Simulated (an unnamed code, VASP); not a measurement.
**Two plane-wave programs on InSe**

Contents of INCAR:

```
SYSTEM = InSe
ALGO     = Normal         ! electronic algorithm
DIPOL    = 0.5 0.5 0.326
EDIFF    = 1E-6           ! SCF threshold, eV
ENCUT    = 520            ! plane-wave cutoff, eV
GGA      = PE             ! functional
IDIPOL   = 3            
ISIF     = 2              ! what is computed and relaxed
ISMEAR   = 0              ! smearing method
LASPH    = .True.         ! aspherical terms in the spheres
LCHARG   = .False.        ! write CHGCAR
LDIPOL   = .True.       
LREAL    = .False.        ! projectors in reciprocal space
LWAVE    = .False.        ! write WAVECAR
NBANDS   = 27             ! bands
NELM     = 100            ! most SCF steps
PREC     = Accurate       ! precision mode
SIGMA    = 0.01           ! smearing width, eV
```

File KPOINTS:

```
k-points
0
Gamma
  6 6 1
  0 0 0
```

The input POSCAR:

```
InSe
1.0
    4.0372203537      0.0000000000      0.0000000000
   -2.0186101768      3.4963353870      0.0000000000
    0.0000000000      0.0000000000     33.7651760032
In Se
2 2
Direct
    0.3333333333      0.6666666667      0.3671853168
    0.3333333333      0.6666666667      0.2843735555
    0.6666666667      0.3333333333      0.4045734832
    0.6666666667      0.3333333333      0.2469853891
```

Input for the unnamed code:

```yaml
crystal:
  lattice:
    - [4.0372203537, 0.0, 0.0]
    - [-2.0186101768, 3.496335387, 0.0]
    - [0.0, 0.0, 33.7651760032]
  atoms:
    - { symbol: In, position: [0.3333333333, 0.6666666667, 0.3671853168] }
    - { symbol: In, position: [0.3333333333, 0.6666666667, 0.2843735555] }
    - { symbol: Se, position: [0.6666666667, 0.3333333333, 0.4045734832] }
    - { symbol: Se, position: [0.6666666667, 0.3333333333, 0.2469853891] }
  periodic: [true, true, false]
kpoints:
  mp_grid: { grid: [6, 6, 1] }
hamiltonian:
  xc: pbe
scf:
  occupations: { method: fixed }
output:
  optics:
    e_range: [0, 13]
    de: 0.05
    sigma: 0.1
    bands: { spectra_wanted_up_to: 13 }
```

Alike in both runs: task single point; functional PBE; k mesh 6 × 6 × 1; no spin polarisation.

|  | VASP | unnamed code |
| --- | --- | --- |
| version | VASP 6.6.1 | unnamed code |
| potentials or method | VASP PAW PBE potentials, release 64 (In_d, Se) | plane waves, PAW |
| plane-wave cutoff (eV) | 520 | 420 |
| occupations | gaussian, width 0.01 eV | fixed |
| valence electrons in the cell | 38 | 58 |

```tsv
	VASP	unnamed code	unnamed code less VASP
gap on the k mesh at the Fermi level (eV)	1.51	1.52	+0.013
```

The two sets of potentials don't hold the same shells in valence.

Caveats: spin-orbit coupling is left out, which moves the levels of the heavy elements. PBE gaps usually lie below the measured ones, often by a third to a half.

How long it took:

|  | unnamed code | VASP |
| --- | --- | --- |
| wall time | 52 s | not given |
| run on | 4 threads | 1 core |
| processor | Arm Neoverse V1 | Intel Xeon 6975P-C (Granite Rapids) |
| launch command | `dft run input.yaml --threads 4 --pin off --max-ram 5529MiB --backend cpu --events-out ev --progress --plain --runs-dir out` | `mpirun -np 1 vasp_std > vasp.out` |

Each time is that of a single run on a shared host, so it is rough. A run may also have computed things that aren't shown. The unnamed code was a development build. These times show the scale of the cost.
